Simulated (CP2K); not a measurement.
TiMo:

```
Ti Mo
1.0
     3.16491    0.00000    0.00000
     0.00000    3.16491    0.00000
     0.00000    0.00000    3.16491
Ti Mo
1 1
Direct
  0.50000 0.50000 0.50000
  0.00000 0.00000 0.00000
```

The cell was built by a generator and needn't be a form met in nature.

Base run:

```yaml
Program: CP2K 2026.2
Functional: HLE16
Potentials_or_basis: POTENTIAL_UZH Ti GTH-PBE-q12, Mo GTH-PBE-q14; TZVP-MOLOPT-PBE-GTH basis
Density_cutoff: 9184 eV
k_mesh: 8 × 8 × 8
Occupations: fermi-dirac, width 0.05 eV
Spin: no spin polarisation
```

Its results: band gap on the k mesh none (metal or under the smearing width); pressure -36.7 GPa.

Q: After a change of settings the same cell gave: band gap on the k mesh none (metal or under the smearing width); pressure -1.2 GPa. Which change was it?
A. functional from HLE16 to PBE
B. functional from HLE16 to RPBE
C. functional from HLE16 to LDA
D. functional from HLE16 to MS2

A: D.

Caveats: the potentials were made for another functional, which shifts forces and pressure; the basis of atomic orbitals isn't converged, which shifts pressures, moduli and gaps; the potentials were made for a functional far from this one (some runs); the cell as given lies far from equilibrium (some runs).

Cost: 7 timed runs behind this (inputs of 2 atoms) needed 45 s to 2.1 min of wall time each (median 46 s), on one thread of AMD EPYC 9R45 (Zen 5). Among them: RPBE single point, 45 s; LDA single point, 45 s; PBE single point, 46 s; HLE16 single point, 47 s; MS2 single point, 2.1 min. The times give a sense of scale, and aren't a controlled comparison. The hosts were shared with other jobs.
